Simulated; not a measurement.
The elements of this relaxed trial crystal are hidden behind letters.

```
lattice vectors (Å)
   3.1513    0.0000    0.0000
  -1.5756    2.7291    0.0000
   0.0000    0.0000   10.1617
fractional positions
X 0.3333 0.6667 0.0022
X 0.3333 0.6667 0.4947
X 0.6667 0.3333 0.2487
Z 0.6667 0.3333 0.7494
Q 0.3333 0.6667 0.1904
Q 0.3333 0.6667 0.6829
Q 0.6667 0.3333 0.4367
Q 0.6667 0.3333 0.9450
```

The calculation used an electronic-structure code, DFT PBE, scalar-relativistic, plane waves, PAW. Cutoff 420 eV, Γ-centred 12×12×4 mesh (8-atom cell), Gaussian smearing of 0.02 eV, no spin polarisation.

| Property | Result |
| --- | --- |
| Space group | P3m1 (No. 156) |
| Conventional cell | a = 3.151 Å, c = 10.162 Å |
| Volume per atom | 10.92 Å³ |
| Density | 3.93 g/cm³ |
| Formation energy | −1.131 eV/atom |
| Gap on the 12×12×4 mesh of the 8-atom cell | 3.17 eV |

Energies are uncorrected and count from the elements' standard states at the same level.

Q: X is a p-block element of period 3, Z is a p-block element of period 4 and Q is a p-block element of period 2. Which elements are they?

A: X = Al, Z = Ga, Q = N, so the formula is Al3GaN4. Density times volume gives a mean mass of 3.93 × 10.92/1.6605 = 25.8 u per atom, and this set has 25.8 u. Around Al on its first site lie 4 N at 1.91 Å; Ga has 4 N at 1.94–1.99 Å; around N on its first site lie 4 Al at 1.91 Å; 5 more sites not described. Other sets within the hints have nearly the same mass, so mass alone doesn't settle it; this one was computed.

Kohn–Sham gaps at this level usually fall short of measured ones. Symmetry constrained the relaxation, so the result can be a saddle point.

Wall-clock times with 8 atoms in the input, where recorded: PBE single point, 7.8 s; PBE cell relaxation (2 runs), 60 to 89 s each. They ran on one thread of Intel Xeon at 2.5 GHz (Skylake/Cascade Lake). Launch command: `dft run input.yaml --threads 1 --pin off --max-ram 2560MiB --backend cpu --events-out ev --progress --plain --runs-dir out`. This isn't a like-for-like benchmark. The hosts were shared, and the program was a development build.
